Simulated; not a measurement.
Level of theory: DFT PBE, scalar-relativistic, plane waves, PAW. All cells share a 420 eV cutoff and Γ-centred k meshes spaced at most about 0.3 Å⁻¹ (about 0.25 or finer for metals, 2π included). No spin polarisation.

Each guess is relaxed in cell and atoms at zero pressure, on a coarse mesh first where it starts far from rest and then on a converged one. The steps can't lower the symmetry of the start, but it can rise. Energies are static (0 K, no zero-point motion).

Two unrelaxed guesses for GeW:

A.

```xyz
2
Lattice="0.0000 2.6299 2.6299 2.6299 0.0000 2.6299 2.6299 2.6299 0.0000" Properties=species:S:1:pos:R:3 pbc="T T T"
Ge    2.6299    2.6299    2.6299
W     0.0000    0.0000    0.0000
```

B.

```xyz
2
Lattice="0.0000 2.8274 2.8274 2.8274 0.0000 2.8274 2.8274 2.8274 0.0000" Properties=species:S:1:pos:R:3 pbc="T T T"
Ge    0.0000    0.0000    0.0000
W     4.2412    4.2412    4.2412
```

Task: Which guess leads to the lower structure, and by how much?

Result: A ends lower, by 0.75 eV/atom. A: Fm-3m at 18.2 Å³/atom → Fm-3m (rock salt type) at 17.1 Å³/atom; B: F-43m at 22.6 Å³/atom → F-43m (zinc blende type) at 23.2 Å³/atom. Counting Ge atoms around W (those within 1.25 times the shortest such distance or 1.15 times the sum of covalent radii, 1.27 where that leaves under three), the end of A has W 6 and the end of B has W 4. End of A. Conventional cell: a = 5.155 Å. Around Ge lie 6 W at 2.58 Å; W has 6 Ge at 2.58 Å. End of B. Conventional cell: a = 5.705 Å. Around Ge lie 4 W at 2.47 Å; around W lie 4 Ge at 2.47 Å.

Ends held by symmetry can be saddle points. Neither end is the lowest form computed: that has Ge and W ordered on bcc sites, space group P4/nmm (No. 129) and lies 0.81 eV/atom below the better end. Even the lowest of the cells shown lies +0.87 eV/atom against the elements. Spin–orbit coupling, which can matter for W, is left out. Some candidate types were left out of the draw beforehand, so a known form may be missing.
